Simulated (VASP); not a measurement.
# MgTe in VASP 6.6.1, single-point calculation

INCAR

```
LWAVE = .FALSE.
NELM = 59
ENCUT = 520
LASPH = .TRUE.
ISIF = 2
IBRION = -1
PREC = Accurate
NBANDS = 11
SIGMA = 0.02
NSW = 0
EDIF = 1E-7
LCHARG = .FALSE.
ISMEAR = -1
LREAL = .FALSE.
GGA = PE
```

KPOINTS

```
KPOINTS created by Atomic Simulation Environment
0
Gamma
8 8 8
0 0 0
```

POSCAR

```
Mg Te
 1.0000000000000000
     0.0000000000000000    2.9754042787118458    2.9754042787118458
     2.9754042787118458   -0.0000000000000000    2.9754042787118458
     2.9754042787118458    2.9754042787118458    0.0000000000000000
 Mg  Te
   1   1
Cartesian
  0.0000000000000000 -0.0000000000000000 -0.0000000000000000
  2.9754042787118462  2.9754042787118462  2.9754042787118462
```

The recommended PBE PAW datasets give the neutral cell 8 valence electrons.

Command

```
mpirun -np 1 vasp_std
```

OSZICAR

```
N       E                     dE             d eps       ncg     rms          rms(c)
DAV:   1     0.205211507116E+02    0.20521E+02   -0.31762E+03   654   0.571E+02
DAV:   2    -0.531548409581E+01   -0.25837E+02   -0.24771E+02   798   0.818E+01
DAV:   3    -0.647054512783E+01   -0.11551E+01   -0.11534E+01   807   0.191E+01
DAV:   4    -0.648176516308E+01   -0.11220E-01   -0.11220E-01   746   0.222E+00
DAV:   5    -0.648196276947E+01   -0.19761E-03   -0.19761E-03   755   0.277E-01    0.324E+00
DAV:   6    -0.631249754402E+01    0.16947E+00   -0.24432E-01   689   0.175E+00    0.214E+00
DAV:   7    -0.627403863180E+01    0.38459E-01   -0.18338E-01   707   0.159E+00    0.868E-01
DAV:   8    -0.627336339670E+01    0.67524E-03   -0.87226E-03   700   0.459E-01    0.183E-01
DAV:   9    -0.627338223529E+01   -0.18839E-04   -0.28070E-04   719   0.986E-02
   1 F= -.62733822E+01 E0= -.62733821E+01  d E =-.179254E-06
```

Standard output (part)

```
POSCAR found type information on POSCAR MgTe
 POSCAR found :  2 types and       2 ions
 LDA part: xc-table for (Slater+PW92), standard interpolation
 POSCAR, INCAR and KPOINTS ok, starting setup
 WAVECAR not read
 entering main loop
```

From OUTCAR

```
k-points           NKPTS =     29   k-points in BZ     NKDIM =     29   number of bands    NBANDS=     11

   NELECT =       8.0000    total number of electrons

   dimension x,y,z NGX =    32 NGY =   32 NGZ =   32
   dimension x,y,z NGXF=    64 NGYF=   64 NGZF=   64

  energy-cutoff  :      520.00
  volume of cell :       52.68
      direct lattice vectors                 reciprocal lattice vectors
     0.000000000  2.975404279  2.975404279    -0.168044391  0.168044391  0.168044391
     2.975404279  0.000000000  2.975404279     0.168044391 -0.168044391  0.168044391
     2.975404279  2.975404279  0.000000000     0.168044391  0.168044391 -0.168044391

 k-points in reciprocal lattice and weights: KPOINTS created by Atomic Simulation Env
   0.00000000  0.00000000  0.00000000       0.002
   0.12500000  0.00000000  0.00000000       0.016
   0.25000000  0.00000000  0.00000000       0.016
   0.37500000  0.00000000  0.00000000       0.016
   0.50000000  0.00000000  0.00000000       0.008
   0.12500000  0.12500000  0.00000000       0.012
   0.25000000  0.12500000  0.00000000       0.047
   0.37500000  0.12500000  0.00000000       0.047
   ...

 E-fermi :   4.7634

 k-point     1 :       0.0000    0.0000    0.0000
  band No.  band energies     occupation
      1      -6.8662      2.00000
      2       4.5399      1.99997
      3       4.5399      1.99997
      4       4.5399      1.99997
      5       6.7071      0.00000
      6      10.5408      0.00000
      7      10.5408      0.00000
      8      10.5408      0.00000
      9      12.7544      0.00000
     10      12.7544      0.00000
     11      12.8689      0.00000

 k-point     2 :       0.1250    0.0000    0.0000
  band No.  band energies     occupation
      1      -6.7375      2.00000
      2       3.3258      2.00000
      3       4.4498      2.00000
      4       4.4498      2.00000
      5       7.5961      0.00000
      6      10.3695      0.00000
      7      10.6963      0.00000
      8      10.6963      0.00000
      9      11.4925      0.00000
     10      11.4925      0.00000
     11      12.4727      0.00000

 k-point     3 :       0.2500    0.0000    0.0000
  band No.  band energies     occupation
      1      -6.3871      2.00000
      2       1.5908      2.00000
      3       4.2580      2.00000
      4       4.2580      2.00000
      5       7.9710      0.00000
      6       9.9031      0.00000
      7       9.9031      0.00000
      8      11.0057      0.00000
      9      12.0117      0.00000
     10      12.2368      0.00000
     11      12.2368      0.00000

 k-point     4 :       0.3750    0.0000    0.0000
  band No.  band energies     occupation
      1      -5.9536      2.00000
      2       0.2388      2.00000
      3       4.0938      2.00000
      4       4.0938      2.00000
      5       7.8012      0.00000
      6       9.2146      0.00000
      7       9.2146      0.00000
      8      10.8030      0.00000
      9      13.4809      0.00000
     10      13.8733      0.00000
     11      13.8733      0.00000

 k-point     5 :       0.5000    0.0000    0.0000
  band No.  band energies     occupation
      1      -5.7352      2.00000
      2      -0.2962      2.00000
      3       4.0322      2.00000
      4       4.0322      2.00000
      5       7.7164      0.00000
      6       8.9770      0.00000
      7       8.9770      0.00000
      8      10.6001      0.00000
      9      14.8191      0.00000
     10      15.6615      0.00000
     11      15.6615      0.00000

 ...

  Total        0.1504764      0.1504764      0.1504764      0.0000000      0.0000000      0.0000000
  in kB        4.5762629      4.5762629      4.5762629      0.0000000      0.0000000      0.0000000
  external PRESSURE =       4.5762629 kB  Pullay stress =       0.0000000 kB

 POSITION                                       TOTAL-FORCE (eV/Angst)
 -----------------------------------------------------------------------------------
      0.00000      0.00000      0.00000         0.000000     -0.000000      0.000000
      2.97540      2.97540      2.97540        -0.000000      0.000000     -0.000000
 -----------------------------------------------------------------------------------
    total drift:                               -0.000000     -0.000000      0.000000

  FREE ENERGIE OF THE ION-ELECTRON SYSTEM (eV)
  ---------------------------------------------------
  free  energy   TOTEN  =        -6.2733822353 eV

  energy  without entropy=       -6.2733820560  energy(sigma->0) =       -6.27338215
```

It converged. Results: gap between bands v and c on the k mesh 0.43 eV; least direct gap on the k mesh 2.17 eV; pressure 0.5 GPa. Band v is the last that the valence electrons fill when counted band by band, and c is the next.

One setting is odd (misspelt tag), but here it hardly changes the result.

On sound settings PBE gives a gap of 0.43 eV on its mesh and a pressure of 0.5 GPa for the intended cell. This run's energy (σ→0) differs from it by 0 meV an atom.

The run took about 9.8 s on one core of a shared host (Intel Xeon Platinum 8488C) and held 0.17 GiB at most.
